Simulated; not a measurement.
The calculation used an electronic-structure code, DFT PBE, scalar-relativistic, plane waves, PAW. All cells share a 420 eV cutoff and Γ-centred k meshes spaced at most about 0.3 Å⁻¹ (about 0.25 or finer for metals, 2π included). No spin polarisation in the final relaxations.

All energies are static (0 K, no zero-point motion). All come from trial cells, and lower structures may exist.

**Question.** Which of these relaxed structures of HfBF is the lowest in energy?
1.

```xyz
6
Lattice="3.3469 0.0000 0.0000 0.0000 3.3469 0.0000 0.0000 0.0000 6.4024" Properties=species:S:1:pos:R:3 pbc="T T T"
Hf    0.0000    1.6735    1.6735
Hf    1.6735    0.0000    4.7290
B     0.0000    1.6735    4.0085
B     1.6735    0.0000    2.3939
F     0.0000    0.0000    0.0000
F     1.6735    1.6735    0.0000
```

2.

```xyz
6
Lattice="4.4450 0.0000 0.0000 0.0000 4.4450 0.0000 0.0000 0.0000 4.2281" Properties=species:S:1:pos:R:3 pbc="T T T"
Hf    2.2225    2.2225    0.0000
Hf    0.0000    0.0000    0.0000
B     2.2225    0.0000    1.0820
B     0.0000    2.2225    3.1461
F     0.0000    2.2225    1.5979
F     2.2225    0.0000    2.6302
```

3.

```xyz
6
Lattice="3.7819 0.0000 0.0000 0.0000 3.7819 0.0000 0.0000 0.0000 6.1230" Properties=species:S:1:pos:R:3 pbc="T T T"
Hf    0.0000    0.0000    4.5922
Hf    0.0000    0.0000    1.5307
B     1.8910    0.0000    3.0615
B     0.0000    1.8910    0.0000
F     1.8910    1.8910    0.0000
F     1.8910    1.8910    3.0615
```

4.

```xyz
6
Lattice="3.9135 0.0000 0.0000 -1.9568 3.3892 0.0000 0.0000 0.0000 6.0546" Properties=species:S:1:pos:R:3 pbc="T T T"
Hf    0.0000    0.0000    3.0273
Hf    0.0000    0.0000    0.0000
B     0.0000    2.2595    3.8002
B     0.0000    2.2595    2.2544
F     1.9568    1.1297    1.0806
F     1.9568    1.1297    4.9740
```

**Answer.** 1. It has space group P4/nmm (No. 129); the next, 2, with space group P4/nmm (No. 129), lies 0.53 eV/atom higher. The shortest distance is 2.34 Å (Hf–B) in the lowest and 1.55 Å (B–F) in the next.

Spin–orbit coupling, which can matter for Hf, is left out. Cells relaxed within their symmetry can be saddle points. Some structure types and database cells were kept out of the candidates from the start, so a known form may be missing.

Time and hardware: 4 of the runs behind this (PBE cell relaxation; inputs of 6 atoms) took 92 s to 3.1 min of wall time each, on one thread of Arm Neoverse V1. Launch command: `dft run input.yaml --threads 1 --pin off --max-ram 2560MiB --backend cpu --events-out ev --progress --plain --runs-dir out`. The hosts were shared with other jobs. The program was a development build.
